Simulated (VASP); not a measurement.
Crystal: CdI2.

```
Cd I
1.0
     0.00000    3.79934    3.79934
     3.79934    0.00000    3.79934
     3.79934    3.79934    0.00000
Cd I
1 2
Direct
  0.00000 0.00000 0.00000
  0.25000 0.25000 0.25000
  0.75000 0.75000 0.75000
```

The cell was built by a generator and needn't be a form met in nature.

Base run:

- Program: VASP 6.6.1
- Functional: HSE06
- Potentials or basis: VASP PAW PBE potentials, release 64 (Cd, I)
- Cutoff: 520 eV
- k mesh: 4 × 4 × 4
- Occupations: fermi-dirac, width 0.02 eV
- Spin: no spin polarisation

Its results: band gap on the k mesh 0.08 eV, indirect (least direct gap 1.21 eV); pressure -0.3 GPa.

Task: The run is repeated on the same cell with these changes: functional from HSE06 to PBEsol. What comes out?

Result: Band gap on the k mesh none (metal or under the smearing width); pressure -1.3 GPa.

HSE06 gives the wider gap, since exact exchange removes part of the self-interaction.

Caveats: the PAW data sets were made with another functional, which shifts forces and pressure a little; spin-orbit coupling is left out, which moves the levels of the heavy elements (some runs).

A k mesh can miss the band edges.

Wall time of the runs with 3 atoms in the input: PBEsol single point, 13 s; HSE06 single point, 21 min. They ran on one MPI rank of Intel Xeon Platinum 8488C (Sapphire Rapids). Launch command: `mpirun -np 1 vasp_std > vasp.out`. This isn't a like-for-like benchmark. The hosts were shared, so the times are rough.
